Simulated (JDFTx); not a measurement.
Here is a JDFTx 1.7.0 (patched build) calculation.

bands.in

```
lattice \
    4.8236215721     0.0000000000     0.0000000000 \
    0.0000000000     4.8236215721     0.0000000000 \
    0.0000000000     0.0000000000     4.8236215721
coords-type Cartesian
ion Cu     0.0000000000     0.0000000000     0.0000000000 1
ion O      2.4118107861     2.4118107861     2.4118107861 1

ion-species pseudo/Cu.upf
ion-species pseudo/O.upf
elec-cutoff 46 368
elec-ex-corr gga-PBE
elec-smearing Fermi 0.0018374661
elec-n-bands 19
add-U Cu d 0.110248
electronic-minimize nIterations 30 energyDiffThreshold 1e-06
davidson-band-ratio 1.3
forces-output-coords Cartesian
include path.kpoints
symmetries none
fix-electron-density run.$VAR

dump-name bands.$VAR
dump End Ecomponents EigStats BandEigs Kpoints Forces
```

File path.kpoints:

```
kpoint +0.0000000000 +0.0000000000 +0.0000000000 0.020000000000
kpoint +0.0000000000 +0.0833333333 +0.0000000000 0.020000000000
kpoint +0.0000000000 +0.1666666667 +0.0000000000 0.020000000000
kpoint +0.0000000000 +0.2500000000 +0.0000000000 0.020000000000
kpoint +0.0000000000 +0.3333333333 +0.0000000000 0.020000000000
kpoint +0.0000000000 +0.4166666667 +0.0000000000 0.020000000000
kpoint +0.0000000000 +0.5000000000 +0.0000000000 0.020000000000
kpoint +0.0833333333 +0.5000000000 +0.0000000000 0.020000000000
kpoint +0.1666666667 +0.5000000000 +0.0000000000 0.020000000000
kpoint +0.2500000000 +0.5000000000 +0.0000000000 0.020000000000
kpoint +0.3333333333 +0.5000000000 +0.0000000000 0.020000000000
kpoint +0.4166666667 +0.5000000000 +0.0000000000 0.020000000000
kpoint +0.5000000000 +0.5000000000 +0.0000000000 0.020000000000
kpoint +0.4444444444 +0.4444444444 +0.0000000000 0.020000000000
kpoint +0.3888888889 +0.3888888889 +0.0000000000 0.020000000000
kpoint +0.3333333333 +0.3333333333 +0.0000000000 0.020000000000
kpoint +0.2777777778 +0.2777777778 +0.0000000000 0.020000000000
kpoint +0.2222222222 +0.2222222222 +0.0000000000 0.020000000000
kpoint +0.1666666667 +0.1666666667 +0.0000000000 0.020000000000
kpoint +0.1111111111 +0.1111111111 +0.0000000000 0.020000000000
kpoint +0.0555555556 +0.0555555556 +0.0000000000 0.020000000000
kpoint +0.0000000000 +0.0000000000 +0.0000000000 0.020000000000
kpoint +0.0454545455 +0.0454545455 +0.0454545455 0.020000000000
kpoint +0.0909090909 +0.0909090909 +0.0909090909 0.020000000000
kpoint +0.1363636364 +0.1363636364 +0.1363636364 0.020000000000
kpoint +0.1818181818 +0.1818181818 +0.1818181818 0.020000000000
kpoint +0.2272727273 +0.2272727273 +0.2272727273 0.020000000000
kpoint +0.2727272727 +0.2727272727 +0.2727272727 0.020000000000
kpoint +0.3181818182 +0.3181818182 +0.3181818182 0.020000000000
kpoint +0.3636363636 +0.3636363636 +0.3636363636 0.020000000000
kpoint +0.4090909091 +0.4090909091 +0.4090909091 0.020000000000
kpoint +0.4545454545 +0.4545454545 +0.4545454545 0.020000000000
kpoint +0.5000000000 +0.5000000000 +0.5000000000 0.020000000000
kpoint +0.4500000000 +0.5000000000 +0.4500000000 0.020000000000
kpoint +0.4000000000 +0.5000000000 +0.4000000000 0.020000000000
kpoint +0.3500000000 +0.5000000000 +0.3500000000 0.020000000000
kpoint +0.3000000000 +0.5000000000 +0.3000000000 0.020000000000
kpoint +0.2500000000 +0.5000000000 +0.2500000000 0.020000000000
kpoint +0.2000000000 +0.5000000000 +0.2000000000 0.020000000000
kpoint +0.1500000000 +0.5000000000 +0.1500000000 0.020000000000
kpoint +0.1000000000 +0.5000000000 +0.1000000000 0.020000000000
kpoint +0.0500000000 +0.5000000000 +0.0500000000 0.020000000000
kpoint +0.0000000000 +0.5000000000 +0.0000000000 0.020000000000
kpoint +0.5000000000 +0.5000000000 +0.0000000000 0.020000000000
kpoint +0.5000000000 +0.5000000000 +0.0833333333 0.020000000000
kpoint +0.5000000000 +0.5000000000 +0.1666666667 0.020000000000
kpoint +0.5000000000 +0.5000000000 +0.2500000000 0.020000000000
kpoint +0.5000000000 +0.5000000000 +0.3333333333 0.020000000000
kpoint +0.5000000000 +0.5000000000 +0.4166666667 0.020000000000
kpoint +0.5000000000 +0.5000000000 +0.5000000000 0.020000000000
```

Potentials or basis: PseudoDojo-SR-PBE-0.5-standard with smoothed tails.

Command:

```sh
$ jdftx -c 1 -i bands.in -o bands.out
```

Task: Predict the band gap along the path.

Result: None (metal or under the smearing width).

Levels at the corners of the path, in eV from the Fermi level:
| point | band 9 | band 10 | band 11 | band 12 | band 13 | band 14 | band 15 |
| --- | --- | --- | --- | --- | --- | --- | --- |
| Γ | -2.17 | -2.17 | -1.96 | -1.96 | -1.96 | 1.61 | 16.61 |
| X | -4.20 | -2.09 | -1.53 | 0.48 | 0.48 | 7.30 | 8.97 |
| M | -2.79 | -2.78 | -2.78 | -1.73 | -0.93 | 6.04 | 12.39 |
| Γ | -2.17 | -2.17 | -1.96 | -1.96 | -1.96 | 1.61 | 16.61 |
| R | -1.69 | -1.69 | 0.38 | 0.38 | 0.38 | 7.50 | 7.50 |
| X | -4.20 | -2.09 | -1.53 | 0.48 | 0.48 | 7.30 | 8.97 |
| M | -2.79 | -2.78 | -2.78 | -1.73 | -0.93 | 6.04 | 12.39 |
| R | -1.69 | -1.69 | 0.38 | 0.38 | 0.38 | 7.50 | 7.50 |

Caveat: an odd number of electrons without spin polarisation forces a metal; a magnetic or distorted state may lie lower; the run has no spin polarisation; U without spin polarisation on a metal has little footing.

Timing: the PBE+U band structure behind this (2 atoms in its input) took 11 s (wall time) on one thread of Arm Neoverse V1. The host was shared, so the time is rough.
